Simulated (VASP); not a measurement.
## Band-edge properties of Sb2Au (Fm-3m)

Aim: the gap of Sb2Au, the masses at its band edges and their response to strain. The start is a cell from a database of measured crystal structures.

Method: PBE; plane waves and PAW (Sb, Au), in the first sound run; inputs show where later runs differ, in VASP 6.6.1.

Most raw output is cut from this account.

### Step 1. The structure

Symmetry: Fm-3m, No. 225, cubic system. The conventional cell has a = 6.656 Å, b = 6.656 Å, c = 6.656 Å, α = 90.00°, β = 90.00°, γ = 90.00°. Sb has 4 Au at 2.88 Å nearest. Nearest to Au lie 8 Sb at 2.88 Å. Farther neighbours are not listed.

### Step 2. Relaxation of the atoms

The cell is kept as given; the atoms are relaxed first, so that no residual force shifts the band edges.

INCAR reads:

```
SYSTEM = Sb2Au
PREC = Accurate
ENCUT = 400
EDIFF = 1E-06
NELM = 100
ISMEAR = 0
SIGMA = 0.02
LREAL = .FALSE.
ALGO = Normal
GGA = PE
NBANDS = 16
LASPH = .TRUE.
LORBIT = 11
LWAVE = .FALSE.
LCHARG = .FALSE.
KPAR = 4
IBRION = 2
NSW = 40
ISIF = 2
EDIFFG = -0.005
```

POSCAR reads:

```
Sb2Au
1.0
    0.0000000000      3.3280000000      3.3280000000
    3.3280000000      0.0000000000      3.3280000000
    3.3280000000      3.3280000000      0.0000000000
Sb Au
2 1
Direct
    0.2500000000      0.2500000000      0.2500000000
    0.7500000000      0.7500000000      0.7500000000
    0.0000000000      0.0000000000      0.0000000000
```

KPOINTS reads:

```
Automatic mesh
0
Gamma
8 8 8
0 0 0
```

PAW data sets: Sb and Au (PBE family, release 64).

Started as:

```console
mpirun -np 4 vasp_std
```

It took 4.2 s on 4 MPI ranks of Intel Xeon 6975P-C (Granite Rapids), shared host; peak memory 0.7 GiB.

This run has no spin polarisation. Its electron count is odd, so without a moment it is a metal by construction. The run keeps the 48 symmetry operations of its start, so it cannot find a distortion of lower symmetry.

The forces vanish from the start, and no atom moves.

Numbers from this step:

```
SCF cycles              : 12
electrons               : 21
bands                   : 16
irreducible k-points    : 29
symmetry operations     : 48
free energy (TOTEN)     : -11.15 eV
energy at zero smearing : -11.15 eV
Fermi energy            : 8.887 eV
pressure                : 8.925 GPa
metallic                : yes
```

### Step 3. Bands on a dense mesh

A dense even mesh and a path are solved together, since either alone can miss a band edge.

Changes to INCAR since step 2:

```diff
@@ -10,3 +10,3 @@
 GGA = PE
-NBANDS = 16
+NBANDS = 23
 LASPH = .TRUE.
@@ -16,5 +16,2 @@
 KPAR = 4
-IBRION = 2
-NSW = 40
 ISIF = 2
-EDIFFG = -0.005
```

POSCAR is that of step 2.

KPOINTS reads:

```
Automatic mesh
0
Gamma
10 10 10
0 0 0
```

KPOINTS_OPT reads:

```
Line mode
24
Line-mode
Reciprocal
  0.00000000   0.00000000   0.00000000 GAMMA
  0.50000000   0.00000000   0.50000000 X

  0.50000000   0.00000000   0.50000000 X
  0.50000000   0.25000000   0.75000000 W

  0.50000000   0.25000000   0.75000000 W
  0.37500000   0.37500000   0.75000000 K

  0.37500000   0.37500000   0.75000000 K
  0.00000000   0.00000000   0.00000000 GAMMA

  0.00000000   0.00000000   0.00000000 GAMMA
  0.50000000   0.50000000   0.50000000 L

  0.50000000   0.50000000   0.50000000 L
  0.62500000   0.25000000   0.62500000 U

  0.62500000   0.25000000   0.62500000 U
  0.50000000   0.25000000   0.75000000 W

  0.50000000   0.25000000   0.75000000 W
  0.50000000   0.50000000   0.50000000 L

  0.50000000   0.50000000   0.50000000 L
  0.37500000   0.37500000   0.75000000 K

  0.62500000   0.25000000   0.62500000 U
  0.50000000   0.00000000   0.50000000 X
```

Started as:

```console
mpirun -np 4 vasp_std
```

It took 26 s on 4 MPI ranks; peak memory 0.92 GiB; 91 s of CPU time.

This step gave:

```yaml
scf_cycles: 13
bands: 23
irreducible_k_points: 47
free_energy_toten: -11.14 eV
energy_at_zero_smearing: -11.14 eV
fermi_energy: 8.846 eV
pressure: 8.899 GPa
```

The electronic bands at the labelled points (eV, zero at the Fermi level; # counts the bands kept):

| point | #6 | #7 | #8 | #9 | #10 | #11 | #12 | #13 |
| --- | --- | --- | --- | --- | --- | --- | --- | --- |
| Γ | -5.39 | -0.30 | -0.30 | -0.30 | 0.54 | 0.54 | 0.54 | 1.58 |
| 0.48 of the way | -4.48 | -3.59 | -2.79 | -2.79 | 0.97 | 1.02 | 2.09 | 2.09 |
| X | -5.22 | -4.66 | -4.66 | -3.69 | 0.38 | 3.70 | 3.70 | 3.97 |
| 0.48 of the way | -5.26 | -5.06 | -4.27 | -2.72 | 0.95 | 1.95 | 3.43 | 4.26 |
| W | -5.45 | -5.25 | -4.07 | -0.64 | -0.64 | 2.09 | 3.26 | 3.73 |
| 0.48 of the way | -5.45 | -5.09 | -4.01 | -1.75 | 0.52 | 1.83 | 3.02 | 4.09 |
| K | -5.46 | -4.88 | -3.89 | -2.46 | 1.63 | 1.65 | 2.20 | 3.85 |
| 0.48 of the way | -4.66 | -4.50 | -1.60 | -1.56 | -0.97 | 0.25 | 2.27 | 2.31 |
| Γ | -5.39 | -0.30 | -0.30 | -0.30 | 0.54 | 0.54 | 0.54 | 1.58 |
| 0.52 of the way | -4.89 | -3.11 | -1.56 | -1.56 | -0.44 | 0.42 | 0.42 | 2.68 |
| L | -5.36 | -2.40 | -2.40 | -2.36 | -1.50 | 0.20 | 0.20 | 4.77 |
| 0.48 of the way | -5.38 | -4.33 | -2.99 | -1.89 | -0.26 | 0.95 | 1.71 | 3.33 |
| U | -5.46 | -4.88 | -3.89 | -2.46 | 1.63 | 1.65 | 2.20 | 3.85 |
| 0.48 of the way | -5.46 | -5.07 | -4.00 | -1.85 | 0.63 | 1.80 | 2.96 | 4.05 |
| W | -5.45 | -5.25 | -4.07 | -0.64 | -0.64 | 2.09 | 3.26 | 3.73 |
| 0.52 of the way | -5.41 | -4.54 | -3.29 | -1.26 | -0.80 | 1.75 | 1.76 | 3.19 |
| L | -5.36 | -2.40 | -2.40 | -2.36 | -1.50 | 0.20 | 0.20 | 4.77 |
| 0.48 of the way | -5.38 | -4.33 | -2.99 | -1.89 | -0.26 | 0.95 | 1.71 | 3.33 |
| K | -5.46 | -4.88 | -3.89 | -2.46 | 1.63 | 1.65 | 2.20 | 3.85 |
| jump to U | -5.46 | -4.88 | -3.89 | -2.46 | 1.63 | 1.65 | 2.20 | 3.85 |
| 0.52 of the way | -5.38 | -4.76 | -4.43 | -3.20 | 0.68 | 2.98 | 3.18 | 4.01 |
| X | -5.22 | -4.66 | -4.66 | -3.69 | 0.38 | 3.70 | 3.70 | 3.97 |

Of the projections kept (Sb, Au), the largest for each band there; the rest of the weight can lie on other orbitals:

| point | #6 | #7 | #8 | #9 | #10 | #11 | #12 | #13 |
| --- | --- | --- | --- | --- | --- | --- | --- | --- |
| Γ | Au 0.99 | Au 0.51 | Au 0.51 | Au 0.51 | Sb 0.69 | Sb 0.69 | Sb 0.69 | Au 0.75 |
| X | Au 0.98 | Sb 0.79 | Sb 0.79 | Au 0.81 | Au 0.74 | Sb 0.87 | Sb 0.87 | Sb 1.00 |
| W | Au 0.89 | Au 0.99 | Au 0.78 | Sb 0.66 | Sb 0.66 | Au 0.57 | Sb 1.00 | Au 0.56 |
| K | Au 0.95 | Au 0.93 | Sb 0.53 | Au 0.60 | Sb 0.84 | Au 0.59 | Sb 0.81 | Sb 0.92 |
| Γ | Au 0.99 | Au 0.51 | Au 0.51 | Au 0.51 | Sb 0.69 | Sb 0.69 | Sb 0.69 | Au 0.75 |
| L | Au 1.00 | Sb 0.76 | Sb 0.76 | Au 0.60 | Sb 0.96 | Sb 0.55 | Sb 0.55 | Sb 0.62 |

At 8.9 GPa the cell is away from the equilibrium volume of this level: left free, it would expand.

### Step 4. Bands with spin-orbit coupling

This step: PBE, spin-orbit coupling; plane waves and PAW (Sb, Au) (VASP 6.6.1).

Spin-orbit coupling can split and shift the band edges, more so for heavy elements, so the bands are solved again with spinors.

Changes to INCAR since step 3:

```diff
@@ -10,4 +10,9 @@
 GGA = PE
-NBANDS = 23
+LNONCOLLINEAR = .TRUE.
+MAGMOM = 0 0 0 0 0 0 0 0 0
+NBANDS = 32
+GGA_COMPAT = .FALSE.
 LASPH = .TRUE.
+LSORBIT = .TRUE.
+LMAXMIX = 4
 LORBIT = 11
```

POSCAR is that of step 3.

KPOINTS reads:

```
Automatic mesh
0
Gamma
8 8 8
0 0 0
```

Changes to KPOINTS_OPT since step 3:

```diff
@@ -1,3 +1,3 @@
 Line mode
-24
+16
 Line-mode
```

Started as:

```console
mpirun -np 4 vasp_ncl
```

The job ended after 88 s (4 MPI ranks; peak memory 1.4 GiB).

Numbers from this step:

```yaml
bands: 32
irreducible_k_points: 29
free_energy_toten: -11.57 eV
fermi_energy: 8.902 eV
pressure: 8.690 GPa
```

The spin moment in the PAW sphere vanishes on all atoms.

On-site spin-orbit energy by atom:

| atom | on-site spin-orbit energy (eV) |
| --- | --- |
| Sb1 | -0.125 |
| Sb2 | -0.125 |
| Au3 | -0.603 |

Electronic bands along the path, in eV, zero at the Fermi level; # counts the bands kept:

| point | #17 | #18 | #19 | #20 | #21 | #22 | #23 | #24 |
| --- | --- | --- | --- | --- | --- | --- | --- | --- |
| Γ | -0.30 | -0.30 | -0.30 | -0.30 | 0.88 | 0.88 | 0.88 | 0.88 |
| 0.53 of the way | -3.02 | -3.02 | 0.79 | 0.79 | 1.31 | 1.31 | 1.90 | 1.90 |
| X | -3.55 | -3.55 | 0.34 | 0.34 | 3.25 | 3.25 | 3.91 | 3.91 |
| 0.47 of the way | -2.75 | -2.75 | 0.87 | 0.87 | 1.89 | 1.89 | 3.41 | 3.41 |
| W | -0.72 | -0.72 | -0.70 | -0.70 | 2.01 | 2.01 | 3.24 | 3.24 |
| 0.47 of the way | -1.77 | -1.77 | 0.40 | 0.40 | 1.76 | 1.76 | 2.99 | 2.99 |
| K | -2.46 | -2.46 | 1.40 | 1.40 | 1.64 | 1.64 | 2.23 | 2.23 |
| 0.47 of the way | -1.51 | -1.51 | -1.04 | -1.04 | 0.26 | 0.26 | 2.18 | 2.18 |
| Γ | -0.30 | -0.30 | -0.30 | -0.30 | 0.88 | 0.88 | 0.88 | 0.88 |
| 0.47 of the way | -1.23 | -1.23 | -0.34 | -0.34 | 0.35 | 0.35 | 0.52 | 0.52 |
| L | -2.16 | -2.16 | -1.56 | -1.56 | 0.11 | 0.11 | 0.21 | 0.21 |
| 0.47 of the way | -1.90 | -1.90 | -0.39 | -0.39 | 0.89 | 0.89 | 1.59 | 1.59 |
| U | -2.46 | -2.46 | 1.40 | 1.40 | 1.64 | 1.64 | 2.23 | 2.23 |
| 0.47 of the way | -1.91 | -1.91 | 0.56 | 0.56 | 1.72 | 1.72 | 2.91 | 2.91 |
| W | -0.72 | -0.72 | -0.70 | -0.70 | 2.01 | 2.01 | 3.24 | 3.24 |
| 0.47 of the way | -1.24 | -1.24 | -0.80 | -0.80 | 1.87 | 1.87 | 2.05 | 2.05 |
| L | -2.16 | -2.16 | -1.56 | -1.56 | 0.11 | 0.11 | 0.21 | 0.21 |
| 0.53 of the way | -1.97 | -1.97 | -0.14 | -0.14 | 1.06 | 1.06 | 1.90 | 1.90 |
| K | -2.46 | -2.46 | 1.40 | 1.40 | 1.64 | 1.64 | 2.23 | 2.23 |
| jump to U | -2.46 | -2.46 | 1.40 | 1.40 | 1.64 | 1.64 | 2.23 | 2.23 |
| 0.53 of the way | -3.16 | -3.16 | 0.62 | 0.62 | 2.70 | 2.70 | 3.36 | 3.36 |
| X | -3.55 | -3.55 | 0.34 | 0.34 | 3.25 | 3.25 | 3.91 | 3.91 |

Of the projections kept (Sb, Au), the largest for each band there; the rest of the weight can lie on other orbitals:

| point | #17 | #18 | #19 | #20 | #21 | #22 | #23 | #24 |
| --- | --- | --- | --- | --- | --- | --- | --- | --- |
| Γ | Sb 0.51 | Sb 0.51 | Sb 0.51 | Sb 0.51 | Sb 0.72 | Sb 0.72 | Sb 0.72 | Sb 0.72 |
| X | Au 0.83 | Au 0.83 | Au 0.74 | Au 0.74 | Sb 0.87 | Sb 0.87 | Sb 1.00 | Sb 1.00 |
| W | Sb 0.68 | Sb 0.68 | Sb 0.62 | Sb 0.62 | Au 0.56 | Au 0.56 | Sb 0.99 | Sb 0.99 |
| K | Au 0.62 | Au 0.62 | Sb 0.74 | Sb 0.74 | Sb 0.54 | Sb 0.54 | Sb 0.81 | Sb 0.81 |
| Γ | Sb 0.51 | Sb 0.51 | Sb 0.51 | Sb 0.51 | Sb 0.72 | Sb 0.72 | Sb 0.72 | Sb 0.72 |
| L | Sb 0.78 | Sb 0.78 | Sb 0.95 | Sb 0.95 | Sb 0.60 | Sb 0.60 | Sb 0.50 | Sb 0.50 |

### Step 5. Orbitals for bands with HSE06

This step: PBE; plane waves and PAW (Sb, Au) (VASP 6.6.1).

The hybrid starts from PBE orbitals, which saves many expensive cycles.

INCAR reads:

```
SYSTEM = Sb2Au
PREC = Accurate
ENCUT = 400
EDIFF = 1E-05
NELM = 100
ISMEAR = 0
SIGMA = 0.02
LREAL = .FALSE.
ALGO = Normal
GGA = PE
NBANDS = 16
LASPH = .TRUE.
LORBIT = 11
LWAVE = .TRUE.
LCHARG = .FALSE.
KPAR = 4
```

POSCAR is that of step 4.

KPOINTS reads:

```
Automatic mesh
0
Gamma
4 4 4
0 0 0
```

Started as:

```console
mpirun -np 4 vasp_std
```

Run time: 2.8 s. Hardware: 4 MPI ranks; peak memory 0.65 GiB.

The k-mesh is coarse for a metal.

Numbers from this step:

| Property | Result |
| --- | --- |
| SCF cycles | 11 |
| bands | 16 |
| irreducible k-points | 8 |
| free energy (TOTEN) | -11.21 eV |
| energy at zero smearing | -11.20 eV |
| Fermi energy | 9.035 eV |
| pressure | 9.043 GPa |

The run ends at a pressure of 9.04 GPa.

### Step 6. Bands with HSE06

This step: HSE06; plane waves and PAW (Sb, Au) (VASP 6.6.1).

A quarter of screened exact exchange corrects much of the semilocal gap error; its cost forces a coarser mesh.

INCAR reads:

```
SYSTEM = Sb2Au
PREC = Accurate
ENCUT = 400
EDIFF = 1E-06
NELM = 100
ISMEAR = 0
SIGMA = 0.02
LREAL = .FALSE.
ALGO = Normal
LHFCALC = .TRUE.
AEXX = 0.25
GGA = PE
HFSCREEN = 0.2
LASPH = .TRUE.
NBANDS = 16
PRECFOCK = Fast
LORBIT = 11
LWAVE = .FALSE.
LCHARG = .FALSE.
KPAR = 4
ISIF = 2
```

POSCAR is that of step 5.

KPOINTS is that of step 5.

Changes to KPOINTS_OPT since step 4:

```diff
@@ -1,3 +1,3 @@
 Line mode
-16
+8
 Line-mode
```

The run starts from files that an earlier step left in the folder.

Started as:

```console
mpirun -np 4 vasp_std
```

Run time: 6.6 min. Hardware: 4 MPI ranks; peak memory 1.1 GiB; 25 min of CPU time.

The k-mesh is coarse for exact exchange; in a metal the Fermi energy and the levels can shift by several tenths of an eV on a finer one. The PAW data sets were made with PBE, which is usual practice but a small mismatch for other functionals.

Numbers from this step:

```
SCF cycles              : 12
free energy (TOTEN)     : -13.18 eV
energy at zero smearing : -13.18 eV
Fermi energy            : 8.882 eV
pressure                : 5.990 GPa
```

The electronic bands at the labelled points (eV, zero at the Fermi level; # counts the bands kept):

| point | #6 | #7 | #8 | #9 | #10 | #11 | #12 | #13 |
| --- | --- | --- | --- | --- | --- | --- | --- | --- |
| Γ | -6.68 | -0.64 | -0.64 | -0.64 | 0.44 | 0.44 | 0.44 | 2.10 |
| 0.57 of the way | -5.18 | -5.01 | -3.98 | -3.98 | 0.88 | 1.63 | 2.62 | 2.62 |
| X | -6.36 | -5.47 | -5.47 | -4.66 | 0.45 | 4.00 | 4.00 | 4.33 |
| 0.43 of the way | -6.49 | -6.04 | -5.22 | -3.58 | 0.97 | 2.30 | 3.76 | 4.58 |
| W | -6.64 | -6.50 | -5.02 | -0.94 | -0.94 | 2.43 | 3.56 | 3.92 |
| 0.43 of the way | -6.66 | -6.30 | -4.94 | -2.11 | 0.25 | 2.14 | 3.33 | 4.47 |
| K | -6.69 | -6.03 | -4.66 | -3.10 | 1.67 | 1.88 | 2.29 | 4.17 |
| 0.43 of the way | -5.79 | -5.62 | -2.34 | -1.72 | -1.46 | 0.21 | 2.68 | 2.71 |
| Γ | -6.68 | -0.64 | -0.64 | -0.64 | 0.44 | 0.44 | 0.44 | 2.10 |
| 0.43 of the way | -6.02 | -3.30 | -1.70 | -1.70 | -0.30 | 0.37 | 0.37 | 2.75 |
| L | -6.64 | -2.91 | -2.91 | -2.80 | -1.81 | 0.01 | 0.01 | 5.36 |
| 0.43 of the way | -6.64 | -5.04 | -3.50 | -2.29 | -0.66 | 0.74 | 1.50 | 3.92 |
| U | -6.69 | -6.03 | -4.66 | -3.10 | 1.67 | 1.88 | 2.29 | 4.17 |
| 0.43 of the way | -6.70 | -6.20 | -4.87 | -2.47 | 0.66 | 2.03 | 3.11 | 4.33 |
| W | -6.64 | -6.50 | -5.02 | -0.94 | -0.94 | 2.43 | 3.56 | 3.92 |
| 0.43 of the way | -6.67 | -5.82 | -4.30 | -1.44 | -1.03 | 2.29 | 2.44 | 3.32 |
| L | -6.64 | -2.91 | -2.91 | -2.80 | -1.81 | 0.01 | 0.01 | 5.36 |
| 0.43 of the way | -6.64 | -5.04 | -3.50 | -2.29 | -0.66 | 0.74 | 1.50 | 3.92 |
| K | -6.69 | -6.03 | -4.66 | -3.10 | 1.67 | 1.88 | 2.29 | 4.17 |
| jump to U | -6.69 | -6.03 | -4.66 | -3.10 | 1.67 | 1.88 | 2.29 | 4.17 |
| 0.57 of the way | -6.61 | -5.77 | -5.29 | -4.09 | 0.72 | 3.32 | 3.51 | 4.37 |
| X | -6.36 | -5.47 | -5.47 | -4.66 | 0.45 | 4.00 | 4.00 | 4.33 |

Of the projections kept (Sb, Au), the largest for each band there; the rest of the weight can lie on other orbitals:

| point | #6 | #7 | #8 | #9 | #10 | #11 | #12 | #13 |
| --- | --- | --- | --- | --- | --- | --- | --- | --- |
| Γ | Au 0.99 | Sb 0.53 | Sb 0.53 | Sb 0.53 | Sb 0.70 | Sb 0.70 | Sb 0.70 | Au 0.75 |
| X | Au 0.96 | Sb 0.81 | Sb 0.81 | Au 0.78 | Au 0.73 | Sb 0.88 | Sb 0.88 | Sb 1.00 |
| W | Au 0.89 | Au 0.99 | Au 0.71 | Sb 0.70 | Sb 0.70 | Au 0.57 | Sb 1.00 | Au 0.54 |
| K | Au 0.94 | Au 0.90 | Sb 0.63 | Au 0.54 | Sb 0.85 | Au 0.58 | Sb 0.83 | Sb 0.93 |
| Γ | Au 0.99 | Sb 0.53 | Sb 0.53 | Sb 0.53 | Sb 0.70 | Sb 0.70 | Sb 0.70 | Au 0.75 |
| L | Au 1.00 | Sb 0.78 | Sb 0.78 | Au 0.55 | Sb 0.96 | Sb 0.60 | Sb 0.60 | Sb 0.61 |

### Step 7. Results

- gap, PBE: none
- gap with spin-orbit coupling: none
- gap, HSE06 without spin-orbit coupling: none

In words: At this level the bands overlap or touch. Masses were not obtained, since there is no gap at this level. The strain response was not obtained, since there is no gap at this level.

[Lines on the potential files, build, host, timing and source positions are cut from VASP's logs without a mark.]

[Logs are printed without paths, hosts, clocks, repeated set-up lines and the standing remarks that a program may print on its own settings, such as how far it seeks lower states.]

[Hosts, paths, dates, database ids (printed as entryN), source tags and the programs' standing remarks are cut or masked in the printed files.]

[In band tables of VASP the shares of atoms and orbitals are scaled to a sum of 1 inside the atoms' spheres.]

[Gaps and slopes under strain along one axis are those of the sampled path and mesh points; where strain splits equal valleys, another of them can be the edge.]
